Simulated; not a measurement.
# BePt (P1): convergence with k mesh

Aim: find how far k mesh must go before the results for BePt settle, at r2SCAN. This setting moves, with any that are tied to it; all else stays.

All numbers are computed with an electronic-structure code; they aren't measurements. Logs are shortened: lines on timing, memory, paths and dates and some standing lists are left out, and cuts for length are marked.

### Step 1. The cell of the first run

The typed cell holds 2 atoms: a = 2.383 Å, b = 2.383 Å, c = 3.908 Å, α = 90.00°, β = 90.00°, γ = 109.49°.

The cell was built by a generator and needn't be a form met in nature.

The cell isn't the ideal one: atoms moved at random, drawn with an rms of 0.05 Å.

### Step 2. With k mesh 4 × 4 × 2

input.yaml

```yaml
crystal:
  lattice:
    - [1.37571889, -1.9463064, 0.0]
    - [1.37571889, 1.9463064, 0.0]
    - [0.0, 0.0, 3.90828862]
  atoms:
    - { symbol: Be, position: [-0.021149, -0.020753, -0.002833] }
    - { symbol: Pt, position: [0.522356, 0.484707, 0.499496] }
hamiltonian:
  xc: r2scan
  pseudopotentials: { kind: paw }
kpoints:
  mp_grid: { grid: [4, 4, 2] }
scf:
  occupations: { method: gaussian, width: 0.05 }
output:
  forces: true
  stress: true
  eigenvalues: true
```

Potentials or basis: built-in PAW.

Launch:

```
$ dft run input.yaml --threads 2 --pin off --max-ram 5632MiB --backend cpu --events-out ev --progress --plain --runs-dir out
```

The log of the run:

```text
Warning: RAYON_NUM_THREADS=2 ignored (pool sized by the plan → 2); use --threads N
Engine: dft, x86_64-unknown-linux-gnu
Pseudopotentials: kind: paw
Pseudopotential: Be, paw, valence charge 2, recommended cutoff 500 eV (meta_gga), Be.paw
Pseudopotential: Pt, paw, valence charge 18, recommended cutoff 500 eV (meta_gga), Pt.paw
Functional definition: r2SCAN
  parameter k0 = 0.174
  parameter k1 = 0.065
  parameter a1 = 4.9479
  exchange = r2scan_x(k0 = k0, k1 = k1, a1 = a1)
  correlation = r2scan_c
Crystal: 2 atoms, lattice volume = 20.929 Å³
Basis set: ecut = 500 eV, 517 PW (Γ), exchange–correlation on 72×72×120 points (64 copies of the dense FFT grid, shifted against one another)
Bands: 14, of which v1, the nominal top of the filled ones, is band 10 counted from 1 (9 counted from 0)
Symmetry: 1 space group operations
Space group: P1 (ITA 1), of the structure as read, at distance tolerance 2.8e-5 Å
k-points: 20 of 32 (time reversal used)
Non-local potential: Be, projectors of the file, l = 0: 2, l = 1: 2, l = 2: 1
Non-local potential: Pt, projectors of the file, l = 0: 3, l = 1: 2, l = 2: 2, l = 3: 1
PAW form: soft (Blöchl's): semilocal exchange-correlation on the pseudo side does not see the compensation charge
PAW frozen core: Be, regenerated for the run's functional (the file was generated under x = pbe(κ = 0.804, μ = 0.2195149727645171), c = pbe(β = 0.06672455060314922))
PAW frozen core: Pt, regenerated for the run's functional (the file was generated under x = pbe(κ = 0.804, μ = 0.2195149727645171), c = pbe(β = 0.06672455060314922))
PAW one-centre angular grid: Be, 302 points (default); XC on 255 of its mesh's 2635 points in the sphere
PAW one-centre angular grid: Pt, 590 points (default); XC on 160 Gauss nodes
Initial density: superposition of atomic densities (neutral atoms: chi_scale 0, normalization atom), corrected by the library's trained network
Initial wavefunctions: pseudopotential atomic-orbital guess
Functional: x = r2scan, c = r2scan; τ floored in thin density (d = 2e-4 eV/Å³)
SCF iter   1: F=—  HF=-12630.027107 eV  |F-HF|=—  |Δ(HF+E_count)|=         —  Δρ=2.28e-2  dr2=8.11e-2  dr2_τ=7.52e-2  ethr=1.77e-3  ⟨swp⟩=6.0  Hψ=1580  notcnv=0
preconditioner: auto → none  [insulator: Δε(μ)=0.334 eV  Ē_g=12.818 eV  σ=0.050 eV  W_gap=0.69  n_scr=2 (ndim 8)  ℏωp=28.1 eV  f_vac=0.000  D(μ)=2.20/eV (n_scr^D=30)  ε∞_Penn≈5.8]
SCF iter   2: F=—  HF=-12630.044045 eV  |F-HF|=—  |Δ(HF+E_count)|=   1.69e-2  Δρ=1.61e-2  dr2=6.64e-2  dr2_τ=7.47e-3  ethr=4.06e-4  ⟨swp⟩=2.8  Hψ=653  notcnv=0  defer=6
SCF iter   3: F=—  HF=-12630.038194 eV  |F-HF|=—  |Δ(HF+E_count)|=   5.85e-3  Δρ=7.27e-3  dr2=1.43e-2  dr2_τ=1.36e-3  ethr=3.32e-4  ⟨swp⟩=2.2  Hψ=428  notcnv=0  defer=6
SCF iter   4: F=—  HF=-12630.036255 eV  |F-HF|=—  |Δ(HF+E_count)|=   1.94e-3  Δρ=3.86e-3  dr2=4.38e-3  dr2_τ=6.09e-5  ethr=7.15e-5  ⟨swp⟩=1.0  Hψ=414  notcnv=0  defer=6
SCF iter   5: F=—  HF=-12630.035415 eV  |F-HF|=—  |Δ(HF+E_count)|=   8.40e-4  Δρ=1.07e-3  dr2=3.33e-4  dr2_τ=4.90e-6  ethr=2.19e-5  ⟨swp⟩=1.6  Hψ=312  notcnv=0  defer=6
SCF iter   6: F=—  HF=-12630.035367 eV  |F-HF|=—  |Δ(HF+E_count)|=   4.83e-5  Δρ=3.78e-4  dr2=3.38e-5  dr2_τ=2.65e-6  ethr=1.67e-6  ⟨swp⟩=2.0  Hψ=342  notcnv=0  defer=6
SCF iter   7: F=—  HF=-12630.035364 eV  |F-HF|=—  |Δ(HF+E_count)|=   2.99e-6  Δρ=1.93e-4  dr2=8.66e-6  dr2_τ=2.17e-7  ethr=1.69e-7  ⟨swp⟩=1.0  Hψ=274  notcnv=0  defer=6
SCF iter   8: F=—  HF=-12630.035362 eV  |F-HF|=—  |Δ(HF+E_count)|=   1.56e-6  Δρ=2.60e-5  dr2=1.05e-7  dr2_τ=3.79e-9  ethr=4.33e-8  ⟨swp⟩=1.2  Hψ=278  notcnv=0  defer=6
SCF iter   9: F=-12630.035362 eV  HF=-12630.035362 eV  |F-HF|=8.98e-9  |Δ(HF+E_count)|=  9.17e-10  Δρ=5.89e-6  dr2=1.17e-8  dr2_τ=8.08e-10  ethr=5.00e-10  ⟨swp⟩=5.0  Hψ=985  notcnv=0
SCF 1 converged in 9 iterations: F = -12630.035362 eV  dr2 = 1.17e-8
SCF converged after 9 iterations
Free energy (F): -12630.035362 eV
Harris-Foulkes:  -12630.035362 eV  (|F-HF|=8.98e-9)
Internal energy: -12630.032387 eV  (E = F + TS)
E sigma→0 (E₀):  -12630.033875 eV
Entropy (-TS):   -0.002975 eV (-1.487 meV/atom)
Fermi energy:    20.482154 eV
--- Per-component energies (eV) ---
  E_band       = -181.249989
  E_kinetic    = 669.915149
  E_local      = -2182.150723  (includes V_loc(G=0)·N_el)
  E_nonlocal   = 206.094304
  E_hartree    = 885.066033
  E_xc         = -273.495230
  E_vxc        = -367.145375  (∫ρ·V_xc dr)
  E_paw        = -9542.205926  (= ΣΔE_a)
  E_vpaw       = -301.410894  (= ΣTr[D̂ρ^β])
  E_aug_tail   = 0.000143  (compensation charges beyond the density's cutoff)
  E_vtau       = 23.309793  (kinetic-family band-sum trace: ∫τ·v_τ [+ j·A + Jᵃ·Aᵃ] dr)
  E_ewald      = -2393.012615
  E_core_change = -0.243521  (= ΣΔE_core)
  E_smearing   = -0.002975  (= −TS)
  E_closure    = 0.000000  (closes the sum)
  Σ components = -12630.035362   (vs F -12630.035362, Δ=0.00e0)
--- Forces (eV/Å), atoms counted from 1 ---
  atom   1  Be     0.24521823     0.04583236     0.07238332
  atom   2  Pt    -0.24521546    -0.04583141    -0.07240067
  max |Σ_I F_I| component: 1.74e-5 eV/Å
--- Stress (GPa, compression-positive) ---
       67.766666      -0.011800       0.121885
       -0.011800     116.936107       0.022424
        0.121885       0.022424       2.159184
  P = ⅓ Tr σ = 62.2873 GPa (622.873 kbar)
--- Band table (eV; the first three rows and the last of 20) ---
  k-point 0: bands = ["-80.6878", "-34.2467", "-33.9757", "-33.6438", "8.1693", "12.1256", "13.2387", "18.0851", "18.4392", "18.9758", "20.0213", "26.8055", "33.3520", "34.3103"]
  k-point 1: bands = ["-80.6877", "-34.2515", "-33.9755", "-33.6437", "9.3365", "12.3405", "13.2580", "14.7075", "18.4752", "18.7211", "19.9392", "32.0726", "35.4631", "35.6555"]
  k-point 2: bands = ["-80.6309", "-34.5306", "-34.1617", "-33.8060", "10.2163", "12.7400", "14.4011", "15.1517", "18.8466", "19.4019", "23.6330", "26.9704", "27.5455", "34.0777"]
  k-point 19: bands = ["-80.4898", "-35.2151", "-34.6246", "-33.9721", "10.8461", "12.4211", "16.0685", "18.0844", "22.6543", "23.0688", "23.7360", "23.8425", "29.3403", "29.4174"]
```

Wall time 1 s (2 threads of Intel Xeon 6975P-C (Granite Rapids), shared host); peak memory 0.35 GiB.

What came out:

```yaml
Free_energy: -12630.0354 eV
Pressure: 62.3 GPa
Largest_force: 0.260 eV/Å
Band_gap_on_the_k_mesh: none (metal or under the smearing width)
```

### Step 3. With k mesh 4 × 4 × 3

input.yaml: that of step 2 with these lines changed.

```diff
@@ -12,3 +12,3 @@
 kpoints:
-  mp_grid: { grid: [4, 4, 2] }
+  mp_grid: { grid: [4, 4, 3] }
 scf:
```

Potentials or basis: built-in PAW.

Launch:

```
$ dft run input.yaml --threads 2 --pin off --max-ram 5632MiB --backend cpu --events-out ev --progress --plain --runs-dir out
```

It took 1.3 s on 2 threads of Intel Xeon 6975P-C (Granite Rapids), shared host; peak memory 0.36 GiB.

What came out:

| Quantity | Value |
| --- | --- |
| Free energy | -12629.6825 eV |
| Pressure | 67.6 GPa |
| Largest force | 0.256 eV/Å |
| Band gap on the k mesh | none (metal or under the smearing width) |

### Step 4. With k mesh 6 × 6 × 3

input.yaml: that of step 3 with these lines changed.

```diff
@@ -12,3 +12,3 @@
 kpoints:
-  mp_grid: { grid: [4, 4, 3] }
+  mp_grid: { grid: [6, 6, 3] }
 scf:
```

Launch:

```
$ dft run input.yaml --threads 2 --pin off --max-ram 5632MiB --backend cpu --events-out ev --progress --plain --runs-dir out
```

Wall time 1.6 s (2 threads of Intel Xeon 6975P-C (Granite Rapids), shared host); peak memory 0.38 GiB.

Results:

```
Free energy            : -12629.4137 eV
Pressure               : 70.4 GPa
Largest force          : 0.236 eV/Å
Band gap on the k mesh : none (metal or under the smearing width)
```

### Step 5. With k mesh 7 × 7 × 4

input.yaml: that of step 4 with these lines changed.

```diff
@@ -12,3 +12,3 @@
 kpoints:
-  mp_grid: { grid: [6, 6, 3] }
+  mp_grid: { grid: [7, 7, 4] }
 scf:
```

Launch:

```
$ dft run input.yaml --threads 2 --pin off --max-ram 5632MiB --backend cpu --events-out ev --progress --plain --runs-dir out
```

Run time: 2.7 s. Hardware: 2 threads of Intel Xeon 6975P-C (Granite Rapids), shared host; peak memory 0.4 GiB.

Results:

* Free energy: -12629.3906 eV
* Pressure: 69.2 GPa
* Largest force: 0.220 eV/Å
* Band gap on the k mesh: none (metal or under the smearing width)

### Step 6. With k mesh 8 × 8 × 5

input.yaml: that of step 5 with these lines changed.

```diff
@@ -12,3 +12,3 @@
 kpoints:
-  mp_grid: { grid: [7, 7, 4] }
+  mp_grid: { grid: [8, 8, 5] }
 scf:
```

Potentials or basis: built-in PAW.

Launch:

```
$ dft run input.yaml --threads 2 --pin off --max-ram 5632MiB --backend cpu --events-out ev --progress --plain --runs-dir out
```

Wall time 3.1 s (2 threads of Intel Xeon 6975P-C (Granite Rapids), shared host); peak memory 0.43 GiB.

The run converged. Its results:

| Quantity | Value |
| --- | --- |
| Free energy | -12629.3830 eV |
| Pressure | 70.4 GPa |
| Largest force | 0.220 eV/Å |
| Band gap on the k mesh | none (metal or under the smearing width) |

### Step 7. With k mesh 10 × 10 × 6

input.yaml: that of step 6 with these lines changed.

```diff
@@ -12,3 +12,3 @@
 kpoints:
-  mp_grid: { grid: [8, 8, 5] }
+  mp_grid: { grid: [10, 10, 6] }
 scf:
```

Launch:

```
$ dft run input.yaml --threads 2 --pin off --max-ram 5632MiB --backend cpu --events-out ev --progress --plain --runs-dir out
```

It took 5.8 s on 2 threads of Intel Xeon 6975P-C (Granite Rapids), shared host; peak memory 0.49 GiB.

It converged, with:

```
Free energy            : -12629.4084 eV
Pressure               : 69.8 GPa
Largest force          : 0.213 eV/Å
Band gap on the k mesh : none (metal or under the smearing width)
```

### Step 8. With k mesh 13 × 13 × 8

input.yaml: that of step 7 with these lines changed.

```diff
@@ -12,3 +12,3 @@
 kpoints:
-  mp_grid: { grid: [10, 10, 6] }
+  mp_grid: { grid: [13, 13, 8] }
 scf:
```

Launch:

```
$ dft run input.yaml --threads 2 --pin off --max-ram 5632MiB --backend cpu --events-out ev --progress --plain --runs-dir out
```

Wall time 11 s (2 threads of Intel Xeon 6975P-C (Granite Rapids), shared host); peak memory 0.62 GiB.

The run converged. Its results:

```yaml
Free_energy: -12629.4143 eV
Pressure: 69.9 GPa
Largest_force: 0.211 eV/Å
Band_gap_on_the_k_mesh: none (metal or under the smearing width)
```

### Step 9. With k mesh 16 × 16 × 9

input.yaml: that of step 8 with these lines changed.

```diff
@@ -12,3 +12,3 @@
 kpoints:
-  mp_grid: { grid: [13, 13, 8] }
+  mp_grid: { grid: [16, 16, 9] }
 scf:
```

Potentials or basis: built-in PAW.

Launch:

```
$ dft run input.yaml --threads 2 --pin off --max-ram 5632MiB --backend cpu --events-out ev --progress --plain --runs-dir out
```

It took 17 s on 2 threads of Intel Xeon 6975P-C (Granite Rapids), shared host; peak memory 0.81 GiB.

Results (log left out):

- Free energy: -12629.4214 eV
- Pressure: 69.8 GPa
- Largest force: 0.220 eV/Å
- Band gap on the k mesh: none (metal or under the smearing width)

### Step 10. With k mesh 19 × 19 × 11

input.yaml: that of step 9 with these lines changed.

```diff
@@ -12,3 +12,3 @@
 kpoints:
-  mp_grid: { grid: [16, 16, 9] }
+  mp_grid: { grid: [19, 19, 11] }
 scf:
```

Launch:

```
$ dft run input.yaml --threads 2 --pin off --max-ram 5632MiB --backend cpu --events-out ev --progress --plain --runs-dir out
```

Run time: 32 s. Hardware: 2 threads of Intel Xeon 6975P-C (Granite Rapids), shared host; peak memory 1.1 GiB.

It converged, with:

```yaml
Free_energy: -12629.4197 eV
Pressure: 69.7 GPa
Largest_force: 0.219 eV/Å
Band_gap_on_the_k_mesh: none (metal or under the smearing width)
```

### Step 11. Summary

```
      k mesh  energy less the tightest run, at zero smearing (meV/atom)  pressure (GPa)  largest force (eV/Å)  SCF cycles  CPU time (s)  peak memory (GiB)
   4 × 4 × 2                                                    -307.32           62.29                 0.260           9           1.8               0.35
   4 × 4 × 3                                                    -131.34           67.57                 0.256           7           2.2               0.36
   6 × 6 × 3                                                       3.17           70.44                 0.236           7           2.9               0.38
   7 × 7 × 4                                                      14.75           69.20                 0.220           7             5                0.4
   8 × 8 × 5                                                      18.62           70.42                 0.220           7           5.8               0.43
 10 × 10 × 6                                                       5.79           69.75                 0.213           6            11               0.49
 13 × 13 × 8                                                       2.62           69.92                 0.211           6            22               0.62
 16 × 16 × 9                                                      -0.88           69.83                 0.220           6            34               0.81
19 × 19 × 11                                                       0.00           69.72                 0.219           6            63                1.1
```

Against the tightest run, the energy stays within 1 meV/atom from 16 × 16 × 9 on; the largest force stays within 0.005 eV/Å from 16 × 16 × 9 on. Not settled before the last step: the pressure (to 0.1 GPa). Meshes of other sizes hit other points, so gaps and Fermi surfaces needn't settle smoothly. The tightest run that finished is the yardstick and may itself not be fully converged.

Caveats: the PAW data sets come from PBE, with cores solved anew for the run's functional, which leaves a small shift of forces and pressure.
